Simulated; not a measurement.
**Structures of W3C: which is lowest?**

Plane-wave DFT with scalar-relativistic PAW potentials, cutoff 420 eV, Γ-centred meshes chosen by cell and gap, Gaussian smearing with energies taken to zero width. Every cell was relaxed (cell and atoms) in a run of its own, within the symmetry of its start. Functional: PBE.

Relaxed structures (starts from databases or built by putting these elements on another compound's sites):
A. Cmcm, 8 atoms in the computed cell, a = 5.556 Å, b = 14.467 Å, c = 2.778 Å; sites (symmetry × multiplicity) W ..m × 8 + m2m × 4, C m2m × 4; start: built
B. R-3c, 8 atoms in the computed cell, a = 5.145 Å, c = 14.231 Å; sites (symmetry × multiplicity) W .2 × 18, C -3. × 6; start: built

Task: Rank them by energy. Could pressure change the order?

Result:
```tsv
structure	group	E − E(lowest) (meV/atom)	V (Å³/atom)	gap on mesh (eV)
B	R-3c	0.0	13.59	0.00
A	Cmcm	405	13.96	0.00
```

B is lowest, 405 meV/atom under A. The lowest is also the densest of these, so pressure wouldn't bring one of the others in at first order. Other structures may lie lower than all of these, and vibrations aren't counted.

Spin-orbit coupling is left out, which matters for the bands of heavy elements.

Run times: of two timed runs behind this (PBE cell relaxation; inputs of 8 atoms), the shorter took 4.1 min of wall time and the longer 11 min, on one thread (processor not recorded). Launch command: `dft run input.yaml --threads 1 --pin off --max-ram 2560MiB --backend cpu --events-out ev --progress --plain --runs-dir out`. The program was a development build.
